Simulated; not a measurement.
## Charge transition levels of an added As started as a split pair with an As atom in zincblende GaAs

Supercell of 65 atoms (a = 11.320 Å, b = 11.320 Å, c = 11.320 Å, α = 90.00°, β = 90.00°, γ = 90.00°), the single k point (¼, ¼, ¼) without its symmetry partners, the program with PAW and plane waves, without spin–orbit coupling. Each charge state was relaxed with PBEsol; where several starts ran, each row takes the lowest. The valence top and gap of the host come from its small cell on a dense mesh, with the band extrema sought between the mesh points, lined up by the mean potential. Energies hold the monopole and alignment terms (assumed dielectric constant 12.9) and put the Fermi level at the host's valence top.

PBEsol (host gap 0.42 eV):

| charge | energy less that of q = +1 (eV) | moment (μB) | nearest atoms to the placed atom or the middle of the vacant sites (Å) |
| --- | --- | --- | --- |
| +1 | 0.000 | 0 (no spin) | As 2.36, Ga 2.44, Ga 2.72, Ga 2.72 |
| 0 | 0.181 | 1.0 | Ga 2.36, As 2.41, Ga 2.67, Ga 2.72 |
| −1 | 0.799 | 0 (no spin) | Ga 2.32, As 2.51, Ga 2.58, Ga 2.60 |
| −2* | 2.190 | 0.8 | Ga 2.32, As 2.50, Ga 2.59, Ga 2.60 |
| −3* | 3.793 | 0 (no spin) | Ga 2.32, As 2.50, Ga 2.58, Ga 2.59 |

(1) Where do the PBEsol transition levels lie? A level (q/q′) is [E(q′) − E(q)]/(q − q′).

* the charge sits partly or wholly in a band of the host, so this cell can't place a level with this state, and a match or miss with it says little.

A level within a few tenths of an eV of an edge may be shallow, or near the edge only because that functional's gap is too small. A cell of this size at one k point can't place a shallow carrier.

Each state relaxed from few starts and may have missed a lower structure; the structure can change with the charge, also beyond the atoms listed.

The alignment term reaches 0.76 eV here, and the levels are uncertain by a good part of that.

By PBEsol the host's top filled band at this k point lies 0.24 eV below the valence top and its lowest empty band 0.61 eV above the conduction edge. A charge in those bands shifts the levels by as much, and the point-charge term doesn't apply to it.

A level outside the gap means that one of its two charge states isn't stable for a Fermi level in the gap, in this cell.

Results:

(1) Among the charges computed, from the valence top: (+1/0) at 0.18 eV; (0/−1) at 0.62 eV, above the gap; (−1/−2) at 1.39 eV (with a starred state), above the gap; (−2/−3) at 1.60 eV (with a starred state), above the gap.

Adding electrons to the As interstitial from +1 through neutral to −1 lengthens its As–As contact from 2.36 to 2.51 Å, while the nearest Ga draws in from 2.44 to 2.32 Å. This suggests that the added charge enters a local orbital with As–As antibonding character, probably built from As p states, which weakens the homopolar bond and strengthens the attraction to the more electropositive Ga. The moment of the neutral state fits one unpaired electron in such an orbital.

The levels support less than the geometry. The donor level lies too close to the valence top to be called deep or shallow, and the acceptor level lies above the gap, so neither establishes which charge states occur in real GaAs. The computed gap is far below the measured one, as expected of a semilocal functional, so the position of (0/−1) above the conduction edge doesn't rule out an acceptor level in the true gap. Nor do these energies show how readily the interstitial forms compared with other native defects.

Wall-clock times, where recorded: PBEsol single point (3 runs, 2 to 4 atoms), 1.6 to 8.4 s each on 2 to 8 threads, plus one NVIDIA GB300 GPU for one of the runs; PBEsol relaxation (4 runs, 65 atoms), 15 to 22 s each on one NVIDIA GB300 GPU, with 8 threads. They ran on 2 to 8 threads of Arm Neoverse V2 (where recorded), plus one NVIDIA GB300 GPU for 5 of the runs. Launch command of the longest: `dft run in.yaml --threads 8 --pin off --max-ram 118750MiB --runs-dir r --events-out ev --progress --plain --backend cuda --devices 0,`. Each time covers all that its run computed. Some machines were shared, and the program was a development build.
